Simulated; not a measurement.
Level of theory: DFT PBE, scalar-relativistic, plane waves, PAW. All cells share a 420 eV cutoff and Γ-centred k meshes spaced at most about 0.3 Å⁻¹ (about 0.25 or finer for metals, 2π included). No spin polarisation in the final relaxations.

Temperature and zero-point effects are left out. All come from trial cells, and lower structures may exist.

Question: These unrelaxed guesses for ZnSbO are each relaxed within their symmetry. Order them by the energy at which they end, lowest first.
A.

```
Zn Sb O
1.0
     3.45626    0.00000    0.00000
     0.00000    3.45626    0.00000
     0.00000    0.00000    4.64844
Zn Sb O
1 1 1
Direct
  0.50000 0.50000 0.23143
  0.00000 0.00000 0.07582
  0.00000 0.00000 0.64801
```

B.

```
Zn Sb O
1.0
     3.54339    0.00000    0.00000
     0.00000    3.54339    0.00000
     0.00000    0.00000    5.11101
Zn Sb O
1 1 1
Direct
  0.50000 0.50000 0.00000
  0.50000 0.50000 0.50000
  0.00000 0.00000 0.50000
```

C.

```
Zn Sb O
1.0
     4.05992    0.00000    0.00000
    -2.02996    3.51600    0.00000
     0.00000    0.00000    3.64738
Zn Sb O
1 1 1
Direct
  0.66667 0.33333 0.50000
  0.00000 0.00000 0.50000
  0.33333 0.66667 0.00000
```

D.

```
Zn Sb O
1.0
     3.66631    0.00000    0.00000
    -1.83316    3.17512    0.00000
     0.00000    0.00000    3.74243
Zn Sb O
1 1 1
Direct
  0.00000 0.00000 0.00000
  0.66667 0.33333 0.50000
  0.33333 0.66667 0.00000
```

Answer: D (ends in P-6m2, 0 meV/atom), A (ends in P4/mmm, 59 meV/atom), B (ends in P4/mmm, 0.34 eV/atom), C (ends in P-6m2, 0.99 eV/atom).

No dispersion correction is applied, so the spacing and binding between layers, chains or molecules are poorly described (P-6m2 at 24.0 Å³/atom, P4/mmm at 20.7 Å³/atom), and this can change margins and order among such cells. Spin–orbit coupling, which can matter for Sb, is left out. In P-6m2 at 24.0 Å³/atom, P4/mmm at 20.7 Å³/atom, P4/mmm at 20.1 Å³/atom, P-6m2 at 17.5 Å³/atom an odd number of electrons in the primitive cell allows no gap without spin; a larger cell or a magnetic state could open one. Cells relaxed within their symmetry can be saddle points. Some types were kept out of the candidates beforehand, so the set may lack a known form.

Timing: 4 of the runs behind this (PBE cell relaxation; inputs of 3 atoms) took 58 s to 9.9 min of wall time each, on one thread of Intel Xeon at 2.7 GHz. Launch command: `dft run input.yaml --threads 1 --pin off --max-ram 2560MiB --backend cpu --events-out ev --progress --plain --runs-dir out`. The hosts were shared, and the program was a development build.
